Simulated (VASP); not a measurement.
# CuO (P-6m2) in VASP: further runs

One crystal, CuO, is run at these levels: LDA; tasks: optical spectrum, density of states, electric field gradients.

All numbers are computed with VASP 6.6.1; they aren't measurements. Logs are shortened: lines on timing, memory, paths and dates and some standing lists are left out, and cuts for length are marked.

## 1. Starting point

Symmetry: P-6m2, No. 187, hexagonal system. Conventional cell: a = 2.836 Å, b = 2.836 Å, c = 2.768 Å, α = 90.00°, β = 90.00°, γ = 120.00°. Around Cu (site symmetry -6m2) lie 6 O at 2.14 Å. Around O (site symmetry -6m2) lie 6 Cu at 2.14 Å.

Measurements of this composition are mostly on another form, of space group No. 15.

## 2. Optical spectrum, LDA

INCAR reads:

```
SYSTEM = CuO
PREC     = Accurate       ! precision mode
ENCUT    = 520            ! plane-wave cutoff, eV
EDIFF    = 1E-7           ! SCF threshold, eV
ISMEAR   = 0              ! smearing method
SIGMA    = 0.02           ! smearing width, eV
LREAL    = .FALSE.        ! projectors in reciprocal space
LASPH    = .TRUE.         ! aspherical terms in the spheres
NELM     = 60             ! most SCF steps
ALGO     = Normal         ! electronic algorithm
ISIF     = 2              ! what is computed and relaxed
LWAVE    = .FALSE.        ! write WAVECAR
LCHARG   = .FALSE.        ! write CHGCAR
LOPTICS  = .TRUE.         ! frequency-dependent dielectric function
NBANDS   = 56             ! bands
NEDOS    = 1000           ! points of the DOS
CSHIFT   = 0.1
```

KPOINTS reads:

```
Automatic mesh
0
G
  11 11 10
  0 0 0
```

POSCAR reads:

```
CuO
1.0
    2.8363251100      0.0000000000      0.0000000000
   -1.4181625500      2.4563296000      0.0000000000
    0.0000000000      0.0000000000      2.7681127800
Cu O
1 1
Direct
    0.0000000000      0.0000000000      0.0000000000
    0.6666666667      0.3333333333      0.5000000000
```

Potentials or basis: VASP PAW LDA potentials, release 64 (Cu, O).

On the command line:

```console
$ cat potpaw_LDA.64/Cu/POTCAR potpaw_LDA.64/O/POTCAR > POTCAR
$ mpirun -np 1 vasp_std > vasp.out
```

OUTCAR:

```text
SYSTEM = CuO
   PREC = Accurate
   ENCUT = 520
   EDIFF = 1E-7
   ISMEAR = 0
   LREAL = .FALSE.
   LASPH = .TRUE.
   NELM = 60
   ISIF = 2

 ion  position               nearest neighbor table
   1  0.000  0.000  0.000-   2 2.14   2 2.14   2 2.14   2 2.14   2 2.14   2 2.14
   2  0.667  0.333  0.500-   1 2.14   1 2.14   1 2.14   1 2.14   1 2.14   1 2.14

  LATTYP: Found a hexagonal cell.
 ALAT       =     2.8363251100
 C/A-ratio  =     0.9759504544

  Lattice vectors:

 A1 = (   2.8363251100,   0.0000000000,   0.0000000000)
 A2 = (  -1.4181625500,   2.4563296000,   0.0000000000)
 A3 = (   0.0000000000,   0.0000000000,   2.7681127800)

Analysis of symmetry for initial positions (statically):
=====================================================================
 Subroutine PRICEL returns:
 Original cell was already a primitive cell.

 Routine SETGRP: Setting up the symmetry group for a
 hexagonal supercell.

 Subroutine GETGRP returns: Found 12 space group operations
 (whereof 12 operations were pure point group operations)
 out of a pool of 24 trial point group operations.

The static configuration has the point symmetry D_3h.

Analysis of symmetry for dynamics (positions and initial velocities):
=====================================================================
 Subroutine PRICEL returns:
 Original cell was already a primitive cell.

 Routine SETGRP: Setting up the symmetry group for a
 hexagonal supercell.

 Subroutine GETGRP returns: Found 12 space group operations
 (whereof 12 operations were pure point group operations)
 out of a pool of 24 trial point group operations.

The dynamic configuration has the point symmetry D_3h.

 Subroutine INISYM returns: Found 12 space group operations
 (whereof 12 operations are pure point group operations),
 and found     1 'primitive' translations

----------------------------------------------------------------------------------------

                                     Primitive cell

  volume of cell :      19.2853

  direct lattice vectors                    reciprocal lattice vectors
     2.836325110  0.000000000  0.000000000     0.352568892  0.203555744  0.000000000
    -1.418162550  2.456329600  0.000000000     0.000000000  0.407111489  0.000000000
     0.000000000  0.000000000  2.768112780     0.000000000  0.000000000  0.361256957

  length of vectors
     2.836325110  2.836325109  2.768112780     0.407111488  0.407111489  0.361256957

  position of ions in fractional coordinates (direct lattice)
     0.000000000  0.000000000  0.000000000
     0.666666667  0.333333333  0.500000000

  ion indices of the primitive-cell ions
   primitive index   ion index
                 1           1
                 2           2

----------------------------------------------------------------------------------------

 KPOINTS: Automatic mesh

Automatic generation of k-mesh.
 Grid dimensions read from file:
 generate k-points for:   11   11   10

 Generating k-lattice:

  Cartesian coordinates                     Fractional coordinates (reciprocal lattice)
     0.032051717  0.018505068  0.000000000     0.090909091  0.000000000  0.000000000
     0.000000000  0.037010135  0.000000000     0.000000000  0.090909091  0.000000000
[... 77 lines left out ...]
     AMIX     =   0.40;   BMIX     =  1.00
     AMIX_MAG =   1.60;   BMIX_MAG =  1.00
  volume/ion in A,a.u.               =       9.64        65.07
  Fermi-wavevector in a.u.,A,eV,Ry     =   1.569696  2.966296 33.524031  2.463947
  Thomas-Fermi vector in A             =   2.671540
   LORBIT       =      0    0 simple, 1 ext, 2 COOP (PROOUT), +10 PAW based schemes
   GGA     = CA    functional components
   LHFCALC =     F    Hartree Fock is set to
   AEXX    =    0.0000 exact exchange contribution
   IVDW    =     0    specifies the selected vdW correction
   LEPSILON=     F    determine dielectric tensor
   LRPA    =     F    only Hartree local field effects (RPA)
 non-spin polarized calculation
 Gauss-broadening in eV      SIGMA  =   0.02
  energy-cutoff  :      520.00
  volume of cell :       19.29
 maximum number of plane-waves:       533
 NGX is ok and might be reduce to    24
   NGX = 11   NGY = 11   NGZ = 11

 number of electron      17.0000005 magnetization

 Free energy of the ion-electron system (eV)
  ---------------------------------------------------
  ext. energy  EPLUGINS =         0.00000000
  ---------------------------------------------------
  free energy    TOTEN  =       -10.91055394 eV

  energy without entropy =      -10.90938832  energy(sigma->0) =      -10.90997113

 E-fermi :   5.4435     XC(G=0): -12.8472

 val. band max:        5.4424652493   @ k =   0.3636   0.0000   0.3000
 cond. band min:       5.4544889040   @ k =   0.2727   0.0000   0.3000
 fundamental gap:      0.0120236548
 Fermi energy:         5.4435127947

 k-point     1 :       0.0000    0.0000    0.0000
  band No.  band energies     occupation
      1     -13.4761      2.00000
      2       1.8761      2.00000
      3       1.8761      2.00000
      4       2.2289      2.00000
      5       2.8464      2.00000
      6       3.6599      2.00000
[... 541 lines left out ...]
     19      37.1084      0.00000
     20      38.2035      0.00000

 [... further k-points ...]

 [bands above 20 left out]

------------------------ aborting loop because EDIFF is reached ----------------------------------------

  FORCE on cell =-STRESS in cart. coord.  units (eV):
  Direction    XX          YY          ZZ          XY          YZ          ZX
  --------------------------------------------------------------------------------------
  -------------------------------------------------------------------------------------
  Total       -1.3885397     -1.3885397     -2.9832261     -0.0000000     -0.0000000      0.0000000
  in kB     -115.3565974   -115.3565975   -247.8393864     -0.0000002     -0.0000000      0.0000000
  external PRESSURE =    -159.5175271 kB  Pullay stress =       0.0000000 kB

 VOLUME and BASIS-vectors are now :
 -----------------------------------------------------------------------------
  energy-cutoff  :      520.00
  volume of cell :       19.29
      direct lattice vectors                 reciprocal lattice vectors
     2.836325110  0.000000000  0.000000000     0.352568892  0.203555744  0.000000000
    -1.418162550  2.456329600  0.000000000     0.000000000  0.407111489  0.000000000
     0.000000000  0.000000000  2.768112780     0.000000000  0.000000000  0.361256957

 POSITION                                       TOTAL-FORCE (eV/Angst)
 -----------------------------------------------------------------------------------
      0.00000      0.00000      0.00000         0.000000      0.000000      0.000000
      1.41816      0.81878      1.38406         0.000000      0.000000      0.000000
 -----------------------------------------------------------------------------------
    total drift:                               -0.000000      0.000000      0.000000

  FREE ENERGIE OF THE ION-ELECTRON SYSTEM (eV)
  ---------------------------------------------------
  free  energy   TOTEN  =       -10.9105539391 eV

  energy  without entropy=      -10.9093883165  energy(sigma->0) =      -10.90997113

 electrical conductivity sigma (Mega S m-1) (frequency dependency in vasprun.xml)
  --------------------------------------------------------------------------------------
       0.012       0.000       0.000
       0.000       0.012      -0.000
       0.000      -0.000       0.223

  frequency dependent IMAGINARY DIELECTRIC FUNCTION (independent particle, no local field effects) density-density
     E(ev)      X         Y         Z        XY        YZ        ZX
  --------------------------------------------------------------------------------------------------------------
     0.00000    -0.00000    -0.00000     0.00000    -0.00000    -0.00000    -0.00000
     1.37857    25.08441    25.08441    35.67489     0.00000     0.00000    -0.00000
     2.75713     1.12781     1.12781     3.18790     0.00000     0.00000     0.00000
     4.13570     2.61606     2.61606     5.95417     0.00000     0.00000     0.00000
     5.51427     0.83115     0.83115     2.46202     0.00000     0.00000     0.00000
     6.89283     5.16720     5.16720     4.58022     0.00000     0.00000    -0.00000
[... 92 lines left out ...]
   135.09951     0.00000     0.00000     0.00000     0.00000     0.00000     0.00000
   136.47808     0.00000     0.00000     0.00000     0.00000     0.00000     0.00000

  frequency dependent      REAL DIELECTRIC FUNCTION (independent particle, no local field effects) density-density
     E(ev)        X           Y           Z          XY          YZ          ZX
  --------------------------------------------------------------------------------------------------------------
     0.00000    22.52105    22.52105    16.91026     0.00000     0.00000     0.00000
     1.37857     5.43442     5.43442    16.89054     0.00000     0.00000     0.00000
     2.75713    -0.54799    -0.54799    -0.78490    -0.00000    -0.00000     0.00000
     4.13570     3.64375     3.64375     4.28984     0.00000     0.00000     0.00000
     5.51427     3.79037     3.79037     0.69956     0.00000    -0.00000    -0.00000
     6.89283     3.08607     3.08607     1.70051     0.00000    -0.00000    -0.00000
[... 92 lines left out ...]
   135.09951     0.93999     0.93999     0.94196    -0.00000    -0.00000     0.00000
   136.47808     0.94148     0.94148     0.94342    -0.00000    -0.00000     0.00000

  frequency dependent IMAGINARY DIELECTRIC FUNCTION (independent particle, no local field effects) current-current
     E(ev)      X         Y         Z        XY        YZ        ZX
  --------------------------------------------------------------------------------------------------------------
     0.00000     0.00000     0.00000     0.00000     0.00000    -0.00000    -0.00000
     1.37857    24.19645    24.19645    35.79139     0.00000    -0.00000    -0.00000
     2.75713     1.10757     1.10757     3.15225     0.00000     0.00000     0.00000
     4.13570     2.65322     2.65322     5.99971     0.00000     0.00000    -0.00000
     5.51427     0.82065     0.82065     2.49844     0.00000    -0.00000    -0.00000
     6.89283     5.16148     5.16148     4.57621     0.00000    -0.00000    -0.00000
[... 92 lines left out ...]
   135.09951     0.00000     0.00000    -0.00000     0.00000    -0.00000    -0.00000
   136.47808     0.00000     0.00000    -0.00000     0.00000    -0.00000    -0.00000

  frequency dependent      REAL DIELECTRIC FUNCTION (independent particle, no local field effects) current-current
     E(ev)        X           Y           Z          XY          YZ          ZX
  --------------------------------------------------------------------------------------------------------------
     0.00000    22.15326    22.15326    16.86320     0.00000     0.00000    -0.00000
     1.37857     2.28224     2.28224    13.13269     0.00000     0.00000     0.00000
     2.75713    -0.67819    -0.67819    -1.03219    -0.00000     0.00000    -0.00000
     4.13570     3.52583     3.52583     4.02631     0.00000    -0.00000    -0.00000
     5.51427     3.73737     3.73737     0.60455     0.00000    -0.00000     0.00000
     6.89283     2.92288     2.92288     1.59200     0.00000     0.00000    -0.00000
[... 92 lines left out ...]
   135.09951     0.94000     0.94000     0.94196    -0.00000    -0.00000     0.00000
   136.47808     0.94149     0.94149     0.94342    -0.00000    -0.00000     0.00000
```

It took 58 s on 1 thread of AMD EPYC 9R45 (Zen 5), shared host; peak memory 0.19 GiB.

Results:

```yaml
Free_energy: -10.9106 eV
Pressure: -16.0 GPa
Band_gap_on_the_k_mesh: none (metal or under the smearing width)
```

Dielectric function (mean over the directions given):
```
energy (eV)  real part  imaginary part
       0.28      21.84            0.00
       0.83      19.49           26.79
       1.52       5.95           15.23
       2.21      -5.03            3.56
       2.90       0.39            0.88
       3.58       3.31            1.89
       4.27       3.57            3.99
       4.96       1.61            2.97
       5.65       3.39            1.36
       6.34       4.15            5.34
       7.03       2.40            5.09
       7.72       0.29            3.35
       8.41       1.31            2.35
       9.10       1.48            2.10
       9.79       1.92            1.98
      10.34       1.82            2.51
      11.03       2.42            3.95
      11.72       0.43            2.95
      12.41       0.62            2.46
      13.10       0.94            1.69
      13.79       1.04            1.15
      14.47       0.92            1.12
      15.16       0.87            2.83
      15.85       0.78            2.23
      16.54       0.85            1.51
      17.23       0.65            1.51
      17.92       0.32            1.85
      18.61      -0.03            2.15
      19.30       0.06            1.55
      19.99      -0.22            1.28
```

Caveat: spectra need much finer meshes, so this one isn't converged; independent-particle spectra lack excitons; the intraband (Drude) part of a metal's response may be missing; so large a pressure means that the cell lies far from this level's equilibrium, or that cutoff or potentials fall short; an odd number of electrons without spin polarisation forces a metal; a magnetic or distorted state may lie lower; the run has no spin polarisation; semilocal functionals often make such compounds metallic where correlation or magnetic order opens a gap, which also shifts bond lengths.

## 3. Density of states, LDA

POSCAR is that of step 2.

INCAR.step1 reads:

```
PREC = Accurate ; ENCUT = 520
EDIFF = 1E-6 ; ISMEAR = 0
SIGMA = 0.02 ; LREAL = F
LASPH = T ; NELM = 60
ALGO = Normal ; ISIF = 2
LWAVE = F ; LCHARG = T
LMAXMIX = 4 ; GGA = CA
NBANDS = 16
```

KPOINTS.step1 reads:

```
Automatic mesh
0
Gamma
  11 11 10
```

INCAR.step2 reads:

```
PREC = Accurate ; ENCUT = 520
EDIFF = 1E-6 ; ISMEAR = -5
SIGMA = 0.02 ; LREAL = F
LASPH = T ; NELM = 60
ALGO = Normal ; ISIF = 2
LWAVE = F ; LCHARG = F
LMAXMIX = 4 ; GGA = CA
LORBIT = 10 ; NBANDS = 16
NEDOS = 2001 ; ICHARG = 11
```

KPOINTS.step2 reads:

```
Automatic mesh
0
Gamma
  17 17 15
```

Potentials or basis: VASP PAW LDA potentials, release 64 (Cu, O).

On the command line:

```console
$ cat potpaw_LDA.64/Cu/POTCAR potpaw_LDA.64/O/POTCAR > POTCAR
$ cp INCAR.step1 INCAR
$ cp KPOINTS.step1 KPOINTS
$ mpirun -np 1 vasp_std > vasp.out
$ cp INCAR.step2 INCAR
$ cp KPOINTS.step2 KPOINTS
$ mpirun -np 1 vasp_std > vasp.out
```

Wall time 37 s (1 thread of AMD EPYC 9R45 (Zen 5), shared host); peak memory 0.17 GiB.

Results (log left out):

```
Valence electrons inside the program's atomic spheres : Cu 9.79; O 4.86
```

Levels at points of the mesh, in eV from the Fermi level:
| k point | band 6 | band 7 | band 8 | band 9 | band 10 | band 11 | band 12 | band 13 |
| --- | --- | --- | --- | --- | --- | --- | --- | --- |
| (0.00, 0.00, 0.00) | -1.78 | -1.78 | -0.10 | -0.10 | 1.14 | 15.06 | 16.50 | 16.50 |

States per cell in windows of 1 eV (zero at the Fermi level; states under -8 eV left out):
| from (eV) | total | Cu1_d | O2_p | Cu1_s | Cu1_p | O2_s | O2_d |
| --- | --- | --- | --- | --- | --- | --- | --- |
| -8.0 | 0.06 | 0.00 | 0.02 | 0.01 | 0.00 | 0.00 | 0.00 |
| -7.0 | 0.84 | 0.10 | 0.32 | 0.10 | 0.03 | 0.00 | 0.00 |
| -6.0 | 1.51 | 0.30 | 0.61 | 0.08 | 0.07 | 0.01 | 0.00 |
| -5.0 | 1.76 | 0.54 | 0.72 | 0.02 | 0.08 | 0.01 | 0.00 |
| -4.0 | 1.85 | 0.81 | 0.68 | 0.01 | 0.04 | 0.00 | 0.00 |
| -3.0 | 2.25 | 1.97 | 0.07 | 0.01 | 0.02 | 0.00 | 0.00 |
| -2.0 | 4.37 | 3.92 | 0.21 | 0.03 | 0.02 | 0.04 | 0.00 |
| -1.0 | 2.43 | 1.51 | 0.67 | 0.02 | 0.04 | 0.01 | 0.00 |
| 0.0 | 0.98 | 0.52 | 0.38 | 0.00 | 0.01 | 0.00 | 0.00 |
| 1.0 | 0.01 | 0.00 | 0.00 | 0.00 | 0.00 | 0.00 | 0.00 |
| 2.0 | 0.05 | 0.00 | 0.01 | 0.01 | 0.00 | 0.01 | 0.00 |
| 3.0 | 0.10 | 0.00 | 0.02 | 0.03 | 0.01 | 0.01 | 0.00 |
| 4.0 | 0.19 | 0.01 | 0.05 | 0.04 | 0.01 | 0.02 | 0.00 |
| 5.0 | 0.62 | 0.04 | 0.12 | 0.16 | 0.07 | 0.03 | 0.00 |
| 6.0 | 0.83 | 0.06 | 0.19 | 0.18 | 0.10 | 0.02 | 0.00 |
| 7.0 | 0.18 | 0.01 | 0.04 | 0.02 | 0.04 | 0.01 | 0.00 |

Caveat: an odd number of electrons without spin polarisation forces a metal; a magnetic or distorted state may lie lower; the run has no spin polarisation; semilocal functionals often make such compounds metallic where correlation or magnetic order opens a gap, which also shifts bond lengths; tetrahedron occupations give inexact forces and stress in metals.

(Continued in part 2 of 2.)
